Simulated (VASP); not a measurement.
# Pd (an interface model) in VASP: notebook, part 2 of 2

VASP 6.6.1. Earlier steps stand in the parts before.

### 3 Single point, LDA

Input file INCAR:

```
PREC = Accurate
ENCUT = 520
EDIFF = 1E-6
ISMEAR = 1
SIGMA = 0.1
LREAL = False
LASPH = True
NELM = 60
ALGO = Fast
ISIF = 2
LWAVE = False
LCHARG = False
GGA = CA
KPAR = 4
```

Input file KPOINTS:

```
regular mesh
0
Gamma
  20 20 4
```

Input file POSCAR:

```
Pd                                      
1.0
    2.7151203200      0.0000000000      0.0000000000
   -1.3575602100      2.3513632300      0.0000000000
    0.0000000000      0.0000000000     24.4220771749
  Pd            
    11
Direct
     0.0000000000000000    0.0000000000000000    0.0004515901227686
     0.3333330000000032    0.6666669999999968    0.0917053786885924
     0.6666669999999968    0.3333330000000032    0.1823642525300733
     0.0000000000000000    0.0000000000000000    0.2730669016379013
     0.3333330000000032    0.6666669999999968    0.3638464125306943
     0.6666669999999968    0.3333330000000032    0.4545454399999969
     0.0000000000000000    1.0000000000000000    0.5452444574693058
     0.3333330000000032    0.6666669999999968    0.6360239683620987
     0.6666669999999968    0.3333330000000032    0.7267266174699267
     1.0000000000000000    0.0000000000000000    0.8173854913114076
     0.3333330000000032    0.6666669999999968    0.9086392798772314
```

Potentials or basis: VASP PAW LDA potentials, release 64 (Pd).

On the command line:

```console
$ cat potpaw_LDA.64/Pd/POTCAR > POTCAR
$ mpirun -np 4 vasp_std > vasp.out
```

Run time: 6.8 min. Hardware: 4 MPI ranks of Intel Xeon 6975P-C (Granite Rapids), shared host; peak memory 1 GiB.

Results (log left out):

```
Free energy            : -71.3634 eV
Pressure               : -0.2 GPa
Largest force          : 0.008 eV/Å
Band gap on the k mesh : none (metal or under the smearing width)
```

Forces in eV/Å, atoms in the order of the input:
```
Pd   0.000  0.000 -0.004
Pd   0.000  0.000  0.002
Pd   0.000  0.000 -0.001
Pd   0.000  0.000  0.003
Pd   0.000  0.000 -0.008
Pd   0.000  0.000  0.000
Pd   0.000  0.000  0.008
Pd   0.000  0.000 -0.003
Pd   0.000  0.000  0.001
Pd   0.000  0.000 -0.002
Pd   0.000  0.000  0.004
```

Stress tensor (GPa, compression positive):
```
-0.22  0.00  0.00
 0.00 -0.22  0.00
 0.00  0.00  0.00
```

Levels at points of the mesh, in eV from the Fermi level:
```csv
k point,band 50,band 51,band 52,band 53,band 54,band 55,band 56,band 57,band 58,band 59
"(0.00, 0.00, 0.00)",-1.30,-1.28,-1.28,-0.95,-0.95,-0.94,-0.94,-0.49,-0.49,-0.41
"(0.50, 0.00, 0.00)",0.15,0.15,0.16,0.20,0.23,0.31,1.09,1.80,2.35,2.65
"(0.00, 0.00, 0.50)",-1.19,-1.19,-1.15,-1.15,-0.72,-0.72,-0.67,-0.67,-0.34,-0.32
"(0.50, 0.00, 0.50)",0.12,0.18,0.19,0.26,0.26,0.30,1.25,1.68,2.26,2.97
```

### 4 Relaxation of cell and atoms, LDA

Input file INCAR:

```
SYSTEM = Pd
  PREC = Accurate
  ENCUT = 520
  EDIFF = 1E-6
  ISMEAR = 1
  SIGMA = 0.1
  LREAL = .FALSE.
  LASPH = .TRUE.
  NELM = 120
  ALGO = Normal
  ISIF = 3
  LWAVE = .FALSE.
  LCHARG = .FALSE.
  GGA = CA
  IBRION = 2
  NSW = 90
  EDIFFG = -0.01
  LATTICE_CONSTRAINTS = .FALSE. .FALSE. .TRUE.
  KPAR = 4
```

Input file KPOINTS:

```
regular mesh
0
G
  20 20 4
  0 0 0
```

Input file POSCAR:

```
Pd
1.0
    2.7151203200      0.0000000000      0.0000000000
   -1.3575602100      2.3513632300      0.0000000000
    0.0000000000      0.0000000000     24.3857516700
Pd
11
Direct
    0.0000000000      0.0000000000      0.0000000000
    0.3333330000      0.6666670000      0.0909090900
    0.6666670000      0.3333330000      0.1818181700
    0.0000000000      0.0000000000      0.2727272600
    0.3333330000      0.6666670000      0.3636363500
    0.6666670000      0.3333330000      0.4545454400
    0.0000000000      0.0000000000      0.5454545200
    0.3333330000      0.6666670000      0.6363636100
    0.6666670000      0.3333330000      0.7272727000
    0.0000000000      0.0000000000      0.8181817800
    0.3333330000      0.6666670000      0.9090908700
```

Potentials or basis: VASP PAW LDA potentials, release 64 (Pd).

On the command line:

```console
$ cat potpaw_LDA.64/Pd/POTCAR > POTCAR
$ mpirun -np 4 vasp_std > vasp.out
```

OUTCAR:

```text
SYSTEM = Pd
   PREC = Accurate
   ENCUT = 520
   EDIFF = 1E-6
   ISMEAR = 1
   LREAL = .FALSE.
   LASPH = .TRUE.
   NELM = 120
   ISIF = 3
   GGA = CA
   IBRION = 2
   NSW = 90
   EDIFFG = -0.01

 ion  position               nearest neighbor table
   1  0.000  0.000  0.000-   2 2.72  11 2.72   2 2.72   2 2.72  11 2.72  11 2.72
   2  0.333  0.667  0.091-   3 2.72   3 2.72   1 2.72   1 2.72   1 2.72   3 2.72
   3  0.667  0.333  0.182-   2 2.72   2 2.72   4 2.72   4 2.72   4 2.72   2 2.72
   4  0.000  0.000  0.273-   5 2.72   3 2.72   5 2.72   3 2.72   5 2.72   3 2.72
   5  0.333  0.667  0.364-   6 2.72   4 2.72   6 2.72   4 2.72   4 2.72   6 2.72
   6  0.667  0.333  0.455-   7 2.72   5 2.72   5 2.72   7 2.72   7 2.72   5 2.72
   7  0.000  0.000  0.545-   6 2.72   8 2.72   6 2.72   6 2.72   8 2.72   8 2.72
   8  0.333  0.667  0.636-   9 2.72   7 2.72   9 2.72   7 2.72   7 2.72   9 2.72
   9  0.667  0.333  0.727-  10 2.72   8 2.72   8 2.72  10 2.72  10 2.72   8 2.72
  10  0.000  0.000  0.818-   9 2.72  11 2.72   9 2.72   9 2.72  11 2.72  11 2.72
  11  0.333  0.667  0.909-  10 2.72   1 2.72  10 2.72  10 2.72   1 2.72   1 2.72
[... 448 lines left out ...]
 cond. band min:      10.2837175780   @ k =   0.3000   0.0000   0.0000
 fundamental gap:      0.0007824540
 Fermi energy:        10.2834115814

 k-point     1 :       0.0000    0.0000    0.0000
  band No.  band energies     occupation
      1       2.7390      2.00000
      2       3.0382      2.00000
      3       3.0548      2.00000
      4       3.8498      2.00000
      5       3.8499      2.00000
      6       4.5968      2.00000
[... 1645 lines left out ...]
     65      16.2388      0.00000
     66      16.3712      0.00000

 [... further k-points ...]

------------------------ aborting loop because EDIFF is reached ----------------------------------------

  FORCE on cell =-STRESS in cart. coord.  units (eV):
  Direction    XX          YY          ZZ          XY          YZ          ZX
  --------------------------------------------------------------------------------------
  -------------------------------------------------------------------------------------
  Total       -0.2126803     -0.2126803      0.0114150      0.0000000      0.0000000      0.0000000
  in kB       -2.1856144     -2.1856145      0.1173070      0.0000000      0.0000000      0.0000000
  external PRESSURE =      -1.4179740 kB  Pullay stress =       0.0000000 kB
[... 26 lines left out ...]
  FREE ENERGIE OF THE ION-ELECTRON SYSTEM (eV)
  ---------------------------------------------------
  free  energy   TOTEN  =       -71.3632976022 eV

  energy  without entropy=      -71.3607836414  energy(sigma->0) =      -71.36245962

 reached required accuracy - stopping structural energy minimisation
```

It took 73 min on 4 MPI ranks of Intel Xeon Platinum 8259CL at 2.50GHz (Skylake/Cascade Lake), shared host; peak memory 1 GiB.

What came out:

| Quantity | Value |
| --- | --- |
| Free energy | -71.3633 eV |
| Relaxed volume | 14.17 Å³/atom |
| Relaxed cell | a = 2.715 Å, b = 2.715 Å, c = 24.421 Å, α = 90.00°, β = 90.00°, γ = 120.00° |
| Space group after relaxing (to 0.05 Å) | P-3m1 (No. 164) |
| Energy gained by relaxing | 0.2 meV/atom |
| Ionic steps | 13 |
| Pressure after relaxing | -0.1 GPa |
| Band gap on the k mesh | none (metal or under the smearing width) |

Forces in eV/Å, atoms in the order of the input:
```
Pd   0.000  0.000  0.000
Pd   0.000  0.000  0.001
Pd   0.000  0.000 -0.003
Pd   0.000  0.000 -0.001
Pd   0.000  0.000  0.002
Pd   0.000  0.000  0.000
Pd   0.000  0.000 -0.002
Pd   0.000  0.000  0.001
Pd   0.000  0.000  0.003
Pd   0.000  0.000 -0.001
Pd   0.000  0.000  0.000
```

Stress tensor (GPa, compression positive):
```
-0.22  0.00  0.00
 0.00 -0.22  0.00
 0.00  0.00  0.01
```

Step by step:
```csv
step,energy change (eV),largest force (eV/Å),pressure (GPa),volume (Å³)
1,0.0000,0.0897,0.19,155.68
2,-0.0013,0.0567,-0.30,156.02
3,-0.0013,0.0506,-0.39,156.08
4,-0.0019,0.0360,-0.26,155.98
5,-0.0020,0.0446,-0.14,155.91
6,-0.0022,0.0227,-0.12,155.89
7,-0.0023,0.0295,-0.09,155.87
8,-0.0024,0.0207,-0.19,155.95
9,-0.0024,0.0256,-0.25,156.00
10,-0.0025,0.0205,-0.23,155.97
11,-0.0026,0.0158,-0.17,155.93
12,-0.0026,0.0151,-0.18,155.94
13,-0.0026,0.0026,-0.14,155.91
```

Final structure:
```
Pd
1.0
     2.71512    0.00000    0.00000
    -1.35756    2.35136    0.00000
     0.00000    0.00000   24.42056
Pd
11
Cartesian
  0.0000 0.0000 0.0109
  0.0000 1.5676 2.2397
  1.3576 0.7838 4.4537
  0.0000 0.0000 6.6685
  0.0000 1.5676 8.8845
  1.3576 0.7838 11.1003
  0.0000 0.0000 13.3160
  0.0000 1.5676 15.5321
  1.3576 0.7838 17.7468
  2.7151 0.0000 19.9608
  0.0000 1.5676 22.1896
```
